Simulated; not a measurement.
Molecular dynamics on a 2×2×1 supercell (16 atoms) of NaLaS2 (ordering on rocksalt), relaxed with r2SCAN. Forces come from PBE in a plane-wave code: constant energy and volume (NVE), velocities drawn at 300 K, steps of 3 fs. Spin polarisation is off, nuclei are classical, and the run is far too short for thermal averages. The structure comes from a prototype and may be hypothetical.

```yaml
crystal:
  lattice:
    - [8.3929475969, 0.0, 0.0]
    - [0.0, 8.3929475969, 0.0]
    - [0.0, 0.0, 5.6529730837]
  atoms:
    - { symbol: Na, position: [0.0, 0.0, 0.0] }
    - { symbol: S, position: [0.0, 0.0, 0.5] }
    - { symbol: La, position: [0.25, 0.25, 0.5] }
    - { symbol: S, position: [0.25, 0.25, 0.0] }
    - { symbol: Na, position: [0.0, 0.5, 0.0] }
    - { symbol: S, position: [0.0, 0.5, 0.5] }
    - { symbol: La, position: [0.25, 0.75, 0.5] }
    - { symbol: S, position: [0.25, 0.75, 0.0] }
    - { symbol: Na, position: [0.5, 0.0, 0.0] }
    - { symbol: S, position: [0.5, 0.0, 0.5] }
    - { symbol: La, position: [0.75, 0.25, 0.5] }
    - { symbol: S, position: [0.75, 0.25, 0.0] }
    - { symbol: Na, position: [0.5, 0.5, 0.0] }
    - { symbol: S, position: [0.5, 0.5, 0.5] }
    - { symbol: La, position: [0.75, 0.75, 0.5] }
    - { symbol: S, position: [0.75, 0.75, 0.0] }
kpoints:
  mp_grid: { grid: [2, 2, 2] }
hamiltonian:
  xc: pbe
scf:
  occupations: { method: fermi_dirac, width: 0.026 }
md:
  ensemble: nve
  temperature: 300
  timestep: 3.0
  n_steps: 30
  initial_velocities: maxwell_boltzmann
  seed: 3459
```

Command: `dft run input.yaml --threads 4 --pin off --max-ram 3686MiB --backend cpu --events-out ev --progress --plain --runs-dir out`. Wall time 100 s on 4 threads of Arm Neoverse V1 (shared host); peak host memory 1.2 GiB.

| step | t (fs) | T (K) | free energy F from step 0 (meV/atom) | kinetic energy (meV/atom) | largest force (eV/Å) |
| --- | --- | --- | --- | --- | --- |
| 0 | 0 | 300 | 0.0 | 36.4 | 0.00 |
| 1 | 3 | 297 | 0.4 | 36.0 | 0.12 |
| 2 | 6 | 289 | 1.4 | 35.0 | 0.23 |
| 3 | 9 | 275 | 3.1 | 33.3 | 0.35 |
| 4 | 12 | 257 | 5.3 | 31.1 | 0.46 |
| 5 | 15 | 235 | 7.9 | 28.4 | 0.58 |
| 6 | 18 | 210 | 10.9 | 25.5 | 0.69 |
| 7 | 21 | 184 | 14.1 | 22.3 | 0.79 |
| 8 | 24 | 159 | 17.2 | 19.2 | 0.89 |
| 9 | 27 | 134 | 20.1 | 16.3 | 0.97 |
| 10 | 30 | 113 | 22.8 | 13.6 | 1.04 |
| 11 | 33 | 95 | 25.0 | 11.5 | 1.09 |
| 12 | 36 | 81 | 26.6 | 9.9 | 1.11 |
| 13 | 39 | 73 | 27.6 | 8.8 | 1.12 |
| 14 | 42 | 70 | 28.0 | 8.5 | 1.10 |
| 15 | 45 | 72 | 27.8 | 8.7 | 1.07 |
| 16 | 48 | 78 | 27.0 | 9.4 | 1.01 |
| 17 | 51 | 88 | 25.8 | 10.6 | 0.95 |
| 18 | 54 | 100 | 24.3 | 12.1 | 0.86 |
| 19 | 57 | 114 | 22.6 | 13.8 | 0.77 |
| 20 | 60 | 129 | 20.7 | 15.7 | 0.68 |
| 21 | 63 | 144 | 19.0 | 17.4 | 0.58 |
| 22 | 66 | 157 | 17.4 | 19.0 | 0.48 |
| 23 | 69 | 168 | 16.0 | 20.4 | 0.41 |
| 24 | 72 | 177 | 14.9 | 21.4 | 0.39 |
| 25 | 75 | 182 | 14.3 | 22.1 | 0.40 |
| 26 | 78 | 185 | 14.0 | 22.4 | 0.49 |
| 27 | 81 | 184 | 14.1 | 22.3 | 0.59 |
| 28 | 84 | 180 | 14.6 | 21.8 | 0.69 |
| 29 | 87 | 174 | 15.3 | 21.0 | 0.78 |
| 30 | 90 | 165 | 16.4 | 20.0 | 0.86 |

The temperature starts at 300 K, is lowest at step 14 (70 K, 42 fs) and ends at 165 K. The atoms start on their lattice sites with kinetic energy alone, so much of it first passes into potential energy. The conserved energy stays within 0.08 meV an atom. By the last step the atoms have moved 0.13 Å in the root mean square, the drift of the whole cell taken out, 0.22 Å at most.

Positions (Å) and forces (eV/Å) at step 30:
```
Na   0.142   0.100  -0.046    -0.159  -0.059  -0.208
S    0.076   0.058   2.634    -0.384  -0.237   0.737
La   2.083   2.092   2.727    -0.028  -0.029   0.480
S    2.124   2.196   0.049     0.122  -0.041  -0.566
Na  -0.030   4.183   0.048     0.039   0.035   0.085
S   -0.015   4.187   2.941    -0.076   0.020  -0.280
La   2.111   6.176   2.937    -0.040   0.225  -0.060
S    2.005   6.299   0.098     0.060   0.107  -0.133
Na   4.049  -0.099   0.011     0.148   0.097  -0.045
S    4.147  -0.026   2.804     0.189   0.012   0.183
La   6.247   2.091   2.877     0.065   0.132   0.099
S    6.366   2.178   0.087    -0.068  -0.195  -0.199
Na   4.218   4.195   0.039     0.015   0.023   0.107
S    4.172   4.199   2.936     0.268   0.019  -0.303
La   6.344   6.400   2.711     0.002  -0.239   0.189
S    6.321   6.215  -0.046    -0.155   0.130  -0.086
```
